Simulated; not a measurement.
# Li3B: competing structures

These are results of an electronic-structure code, DFT PBE, scalar-relativistic, plane waves, PAW, not measurements. Settings: cutoff 420 eV, Γ-centred meshes spaced at most about 0.3 Å⁻¹, and about 0.25 Å⁻¹ or finer for metals (2π included), Gaussian smearing. No spin polarisation.

Formation energies are uncorrected and refer to the elements' standard structures at the same level.

All energies are static (0 K, no zero-point motion). The comparison covers the computed candidates alone.

Invented guesses were relaxed alike, and ends that match in structure were merged. ΔE counts from the first row. Coordination counts Li atoms around B (those within 1.25 times the shortest such distance or 1.15 times the sum of covalent radii; a plus sign parts nearer from farther groups). The ends were matched against large subsets of the Crystallography Open Database and the Materials Project, so a missing match doesn't prove that a structure is unreported.

| # | reached from | type and space group | atoms | Å³/atom | coordination | ΔE (meV/atom) | gap on mesh (eV) | in databases |
| --- | --- | --- | --- | --- | --- | --- | --- | --- |
| 1 | a relaxed cell, shaken at random and relaxed again | P2_1/m (No. 11) | 8 | 14.3 | B 9 | 0 | 0.00 | no match |
| 2 | Zn3Pt type (I4/mmm), changed on relaxing | BiF3 (D0_3), Fm-3m (No. 225) | 4 | 11.3 | B 8+6 | 400 | 0.00 | no match |
| 3 | anti-LaBr3 type (P6_3/m) | P6_3/m (No. 176) | 8 | 13.9 | B 9 | 430 | 0.00 | no match |
| 4 | Ni3Sn (D0_19) type (P6_3/mmc) | Ni3Sn (D0_19), P6_3/mmc (No. 194) | 8 | 11.9 | B 12 | 445 | 0.00 | no match |
| 5 | WO3 type (P4/nmm), changed on relaxing | anti-ReO3, Pm-3m (No. 221) | 4 | 22.1 | B 6 | 737 | 0.00 | no match |

The lowest: Space group P2_1/m (No. 11), monoclinic, a = 6.385 Å, b = 3.070 Å, c = 6.492 Å, β = 115.8°. Li on its first site has 1 B at 2.34 Å, 1 Li at 2.36 Å, 2 Li at 2.59 Å and 2 B at 2.64 Å; Li on its second site is surrounded by 2 Li at 2.36–2.37 Å and 3 B at 2.48–2.59 Å; Li on its third site has 1 Li at 2.37 Å, 1 B at 2.38 Å, 2 Li at 2.59 Å and 2 B at 2.70 Å; around B lie 2 B at 1.59 Å and 9 Li at 2.34–2.70 Å. Its energy over the elements is −0.04 eV/atom. A negative formation energy is needed for stability but isn't enough: competing phases decide. An observed structure of this formula, if there is one, may be missing.

```yaml
crystal:
  lattice:
    - [6.38501, 0.00000, 0.00000]
    - [0.00000, 3.06977, 0.00000]
    - [-2.82203, 0.00000, 5.84679]
  atoms:
    - { symbol: Li, position: [0.11156, 0.75000, 0.85242] }
    - { symbol: Li, position: [0.66157, 0.25000, 0.74809] }
    - { symbol: Li, position: [0.74772, 0.75000, 0.38289] }
    - { symbol: Li, position: [0.88844, 0.25000, 0.14758] }
    - { symbol: Li, position: [0.33843, 0.75000, 0.25191] }
    - { symbol: Li, position: [0.25228, 0.25000, 0.61711] }
    - { symbol: B, position: [0.51604, 0.75000, 0.97944] }
    - { symbol: B, position: [0.48396, 0.25000, 0.02056] }
```

The second: Space group Fm-3m (No. 225), cubic, a = 5.649 Å. Li on a site of symmetry -43m has 4 Li at 2.45 Å, 4 B at 2.45 Å and 6 Li at 2.82 Å; around Li on a site of symmetry m-3m lie 8 Li at 2.45 Å and 6 B at 2.82 Å; B has 8 Li at 2.45 Å and 6 Li at 2.82 Å. Counting Li atoms around B, the first has B 9 and the second has B 8+6. The first holds B–B chains (shortest 1.59 Å); in the second the shortest B–B distance is 3.99 Å. Cells relaxed within their symmetry can be saddle points.

```cif
data_structure
_symmetry_space_group_name_H-M 'Fm-3m'
_symmetry_Int_Tables_number 225
_cell_length_a 5.6489
_cell_length_b 5.6489
_cell_length_c 5.6489
_cell_angle_alpha 90.000
_cell_angle_beta 90.000
_cell_angle_gamma 90.000
_cell_volume 180.25
loop_
_atom_site_label
_atom_site_type_symbol
_atom_site_symmetry_multiplicity
_atom_site_Wyckoff_symbol
_atom_site_fract_x
_atom_site_fract_y
_atom_site_fract_z
_atom_site_occupancy
Li1 Li 8 c 0.25000 0.25000 0.75000 1
Li2 Li 4 b 0.50000 0.00000 0.00000 1
B1 B 4 a 0.00000 0.00000 0.00000 1
```

Some types were kept out of the candidates beforehand, so the set may lack a known form.
